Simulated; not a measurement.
The guess for SiB3 was made by a generator: species swapped into a database cell of BePd3 (Cmcm, No. 63), with Si on the Be sites and B on the Pd sites. The dimensions are guesses.

```cif
data_structure
_symmetry_space_group_name_H-M 'Cmcm'
_symmetry_Int_Tables_number 63
_cell_length_a 2.5826
_cell_length_b 8.7247
_cell_length_c 6.9057
_cell_angle_alpha 90.000
_cell_angle_beta 90.000
_cell_angle_gamma 90.000
_cell_volume 155.60
loop_
_atom_site_label
_atom_site_type_symbol
_atom_site_symmetry_multiplicity
_atom_site_Wyckoff_symbol
_atom_site_fract_x
_atom_site_fract_y
_atom_site_fract_z
_atom_site_occupancy
Si1 Si 4 c 0.00000 0.24681 0.25000 1
B1 B 4 c 0.50000 0.43317 0.25000 1
B2 B 8 f 0.50000 0.13624 0.43936 1
```

Method: DFT PBE, scalar-relativistic, plane waves, PAW. Cutoff 420 eV, Gaussian smearing, Γ-centred meshes. Cell and atoms relax first on a coarse mesh, the cell is then made exact in the group found at 0.06 to 0.08 Å, and last on a converged mesh; the steps can't lower the symmetry of their start. No spin polarisation.

A guess keeps its type if space group and coordination stay and the shape of the cell changes little (axis ratios within about 15 %, angles within 6°); the volume may change.

Question: Does this structure survive the relaxation?

Answer: It doesn't keep its type. The symmetry stays Cmcm (No. 63). The volume per atom shrinks by 1.9 %, from 9.7 to 9.5 Å³. The shortest distance goes from 2.08 Å (Si–B) to 1.67 Å (B–B). Counting neighbours within 15 % of an atom's shortest distance, the start has B 2/3, Si 8 and the end B 4, Si 5. In detail, at the end around Si lie 1 B at 2.06 Å and 4 B at 2.18–2.20 Å; B on a site of symmetry m2m has 4 B at 1.75 Å and 1 Si at 2.06 Å; B on a site of symmetry m has 4 B at 1.67–1.75 Å and 2 Si at 2.18–2.20 Å.

```
CELL_PARAMETERS angstrom
1.39657 -4.71198 0.00000
1.39657 4.71198 0.00000
0.00000 0.00000 5.79886
ATOMIC_POSITIONS crystal
Si 0.64797 0.35203 0.25000
Si 0.35203 0.64797 0.75000
B 0.86617 0.13383 0.25000
B 0.13383 0.86617 0.75000
B 0.43410 0.56590 0.39398
B 0.56590 0.43410 0.60602
B 0.56590 0.43410 0.89398
B 0.43410 0.56590 0.10602
```

Formation energies are uncorrected and refer to the elements' standard structures at the same level.

Question: At what energy does it end?

Answer: +0.40 eV/atom. It can't be a ground state, since the elements alone are lower.

The last run used a 12×12×6 mesh (in the run's order of axes) for its 8-atom cell and Gaussian smearing of 0.10 eV. A structure relaxed within its symmetry needn't be a true minimum. Another cell of the same search, in R-3m, lies 102 meV/atom lower, so this cell isn't the stable form at this level.

In counts of neighbours, a slash parts the counts of unlike sites.

Time and hardware: 4 of the runs behind this (inputs of 8 to 16 atoms; 1 unconverged or failed) lasted 19 to 35 s of wall time each, on one thread of AMD EPYC 9R45 (Zen 5). Launch command: `dft run input.yaml --threads 1 --pin off --max-ram 2560MiB --backend cpu --events-out ev --progress --plain --runs-dir out`. The hosts were shared, so the times are rough. The program was a development build.
